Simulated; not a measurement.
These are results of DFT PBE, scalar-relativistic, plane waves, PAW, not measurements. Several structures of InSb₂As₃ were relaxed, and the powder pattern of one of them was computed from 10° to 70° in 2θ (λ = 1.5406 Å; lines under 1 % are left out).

Cu Kα1 powder pattern (kinematic, no thermal factors).
```
2θ (°)  relative intensity
 16.72                  18
 22.42                  76
 25.20                  14
 28.10                  34
 31.92                  31
 33.05                  62
 33.81                  41
 33.98                  26
 36.24                  17
 40.95                  13
 41.09                 100
 42.63                   3
 45.77                  50
 47.18                   9
 48.69                   8
 49.06                   4
 51.54                  16
 51.72                   5
 52.95                   7
 54.23                   3
 54.57                  11
 58.10                  34
 58.20                  11
 61.18                   2
 63.07                   7
 64.32                   3
 66.02                   7
 66.72                  16
 69.04                   6
 69.33                   1
```

Problem. Which structure gives it?
A. Space group Cm (No. 8), monoclinic, a = 18.558 Å, b = 4.044 Å, c = 4.203 Å, β = 98.7°. Around In lie 5 As at 2.79–3.00 Å and 1 As at 3.40 Å; Sb on its first site is surrounded by 3 As at 2.72–2.73 Å, 2 As at 3.15 Å and 1 As at 3.50 Å; around As on its first site lie 2 Sb at 2.72 Å, 1 In at 2.79 Å, 2 Sb at 3.15 Å and 1 Sb at 3.34 Å; 3 more sites not described.
B. Space group P6/mmm (No. 191), hexagonal, a = 7.166 Å, c = 3.911 Å. In has 6 As at 3.58 Å and 2 In at 3.91 Å; Sb is surrounded by 6 As at 2.85 Å; As has 4 Sb at 2.85 Å, 4 As at 3.58 Å and 2 In at 3.58 Å.
C. Space group P4/mmm (No. 123), tetragonal, a = 3.962 Å, c = 10.596 Å. Around In lie 4 As at 2.80 Å and 2 Sb at 3.05 Å; Sb is surrounded by 4 As at 3.00 Å and 1 In at 3.05 Å; As on a site of symmetry mmm is surrounded by 4 As at 2.80 Å and 4 Sb at 3.00 Å; 1 more site not described.
D. Space group P-3m1 (No. 164), trigonal, a = 4.114 Å, c = 10.102 Å. Around In lie 6 As at 2.92 Å; Sb is surrounded by 6 As at 2.90–2.92 Å; around As on a site of symmetry -3m lie 6 Sb at 2.92 Å; 1 more site not described.

Solution. C. Its strongest line, at 2θ = 41.09°, has d = λ/(2 sin θ) = 2.195 Å and is the (1 1 3) reflection of the conventional P4/mmm cell with a = 3.962 Å, c = 10.596 Å. The others have their strongest lines at 30.7° (A); 37.0° (B); 30.7° (D).

The cells needn't be stable.
